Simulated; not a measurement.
Level of theory: DFT PBE, scalar-relativistic, plane waves, PAW. Settings: cutoff 420 eV, Γ-centred meshes spaced at most about 0.3 Å⁻¹, and about 0.25 Å⁻¹ or finer for metals (2π included), Gaussian smearing. No spin polarisation in the final relaxations.

Each of these unrelaxed guesses is relaxed in cell and atoms within its symmetry. A guess keeps its type if space group and coordination stay and the shape of the cell changes little (axis ratios within about 15 %, angles within 6°); the volume may change.

1. GaPO2

```
CELL_PARAMETERS angstrom
2.80473 -1.50498 0.00000
2.80473 1.50498 0.00000
-2.06030 0.00000 5.51053
ATOMIC_POSITIONS crystal
Ga 0.00000 0.00000 0.00000
P 0.50000 0.50000 0.50000
O 0.27800 0.27800 0.79500
O 0.72200 0.72200 0.20500
```

2. Be2B3

```
CELL_PARAMETERS angstrom
3.01888 0.00000 0.00000
0.00000 3.71379 0.00000
0.00000 0.00000 4.47705
ATOMIC_POSITIONS crystal
Be 0.50000 0.50000 0.50000
Be 0.50000 0.00000 0.50000
B 0.00000 0.00000 0.50000
B 0.50000 0.00000 0.00000
B 0.00000 0.00000 0.00000
```

Question: Which guesses survive the relaxation?

Answer: Guess 2 keeps its type.

```csv
guess,kept,start group,end group,V start (Å³/atom),V end,"b/a and c/a, end over start",nearest neighbours start,nearest neighbours end
1,no,C2/m,C2/m,11.6,11.5,"1.01, 1.20","Ga 6, O 3, P 6","Ga 6, O 3, P 6"
2,yes,Pmmm,Pmmm,10.0,11.1,"0.95, 0.91","B 2, Be 2","B 2, Be 2"
```

Neighbours count within 15 % of an atom's shortest distance; end groups are read at 0.02 Å (0.05 Å in metals).

No dispersion correction is applied, so the spacing and binding between layers, chains or molecules are poorly described (GaPO2 C2/m). A magnetic state wasn't ruled out in cells without spin, among them Be2B3 Pmmm. Cells relaxed within their symmetry can be saddle points.

Timing: of two of the runs behind this (PBE cell relaxation; inputs of 4 to 5 atoms), the shorter took 99 s of wall time and the longer 3.9 min, on one thread of Arm Neoverse N1 or Intel Xeon Platinum 8375C (Ice Lake). Launch command: `dft run input.yaml --threads 1 --pin off --max-ram 2560MiB --backend cpu --events-out ev --progress --plain --runs-dir out`. The hosts were shared, so the times are rough. The program was a development build.
